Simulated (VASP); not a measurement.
# VASP inputs for HgSe (strained zincblende)

INCAR

```
ENCUT = 520
LWAVE = .FALSE.
SIGMA = 0.02
NELM = 120
IBRION = -1
ISIF = 2
LREAL = .FALSE.
EDIFF = 1E-7
LCHARG = .FALSE.
NBANDS = 16
LASPH = .TRUE.
PREC = Accurate
ISMEAR = -1
NSW = 0
GGA = PE
```

KPOINTS

```
KPOINTS created by Atomic Simulation Environment
0
Gamma
8 8 8
0 0 0
```

KPOINTS_OPT

```
special points
7
Reciprocal
0.0000000000 0.0000000000 0.0000000000 1
-0.5000000000 -0.5000000000 0.0000000000 1
-0.3750000000 -0.3750000000 0.2500000000 1
-0.3750000000 0.0000000000 0.3750000000 1
0.0000000000 0.0000000000 0.5000000000 1
-0.5000000000 -0.2500000000 0.2500000000 1
-0.0332850000 -0.0332850000 0.0000000000 1
```

POSCAR

```
Hg Se
 1.0000000000000000
     0.0000000000000000    3.0308117952000000    3.1849685961000000
     3.0308117952000000    0.0000000000000000    3.1849685961000000
     3.0308117952000000    3.0308117952000000    0.0000000000000000
 Hg  Se
   1   1
Cartesian
  0.0000000000000000  0.0000000000000000  0.0000000000000000
  1.5154058976000000  1.5154058976000000  1.5924842980500000
```

VASP ran with the recommended PBE PAW datasets (18 valence electrons in the cell).

Task: What does this run give?

Result: gap between bands v and c -0.03 eV (bands overlap: a metal); least direct gap 0.00 eV; pressure 2.4 GPa.

Band v is the last that the valence electrons fill when counted band by band, and c is the next. Levels in eV from the top of v:

```json
{"point": "Γ", "v−1": "-0.17", "v": "0.00", "c": "0.00", "c+1": "5.50"}
{"point": "X", "v−1": "-2.06", "v": "-2.06", "c": "2.93", "c+1": "3.16"}
{"point": "K", "v−1": "-2.73", "v": "-1.85", "c": "2.75", "c+1": "4.39"}
{"point": "L", "v−1": "-1.04", "v": "-0.85", "c": "1.04", "c+1": "6.08"}
{"point": "W", "v−1": "-2.59", "v": "-2.29", "c": "3.52", "c+1": "5.16"}
```

Cost: the PBE single point behind this (2 atoms in its input) took 44 s of wall time on one MPI rank of Intel Xeon Platinum 8488C. Command: `mpirun -np 1 vasp_std`. The host was shared with other jobs, which can slow a run.
